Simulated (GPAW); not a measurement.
Crystal: C.

```xyz
1
Lattice="4.2552 0.0000 0.0000 0.0000 4.2552 0.0000 0.0000 0.0000 1.2823" Properties=species:S:1:pos:R:3 pbc="T T T"
C     2.1276    2.1276    0.6411
```

The cell was built by a generator and needn't be a form met in nature.

| Item | Value |
| --- | --- |
| Program | GPAW 26.7.0 |
| Task | relaxation of cell and atoms |
| Functional | PBE |
| Dispersion | D3(BJ) |
| Potentials or basis | GPAW PAW data sets (gpaw-data 1.2.1) |
| Cutoff | 800 eV |
| Basis | pw |
| k mesh | 6 × 6 × 20 |
| Occupations | fermi-dirac, width 0.05 eV |
| Spin | no spin polarisation |

At the start: pressure -0.4 GPa; volume 23.22 Å³/atom.

Q: Where does the relaxation end?

A: Over 8 steps the energy falls by 75.1 meV/atom and the volume is 13.51 Å³/atom (-41.8 %); space group P4/mmm (No. 123, to 0.05 Å).

Step by step:
```
step  energy change (eV)  largest force (eV/Å)  pressure (GPa)  volume (Å³)
   1              0.0000                0.0000           -0.37        23.22
   2             -0.0008                0.0000           -1.06        23.16
   3             -0.0030                0.0000           -1.56        22.81
   4             -0.0316                0.0000          -10.02        16.36
   5             -0.0396                0.0000          -11.14        13.87
   6             -0.0743                0.0000           -2.16        13.68
   7             -0.0748                0.0000            0.21        13.40
   8             -0.0751                0.0000            0.02        13.51
```

Final structure:
```yaml
crystal:
  lattice:
    - [3.24698, 0.00000, 0.00000]
    - [0.00000, 3.24698, 0.00000]
    - [0.00000, 0.00000, 1.28181]
  atoms:
    - { symbol: C, position: [0.50000, 0.50000, 0.50000] }
```

Caveat: the real-space grid changes only in steps as the cell moves; the volume moved by over 15 % at a fixed basis, so the end points are rough; pairwise dispersion overbinds metals, which lowers pressure and volume.

The PBE+D3(BJ) cell relaxation behind this took 2.2 min (wall time) on one thread of Intel Xeon Platinum 8488C (Sapphire Rapids). The host was shared, so the time is rough.
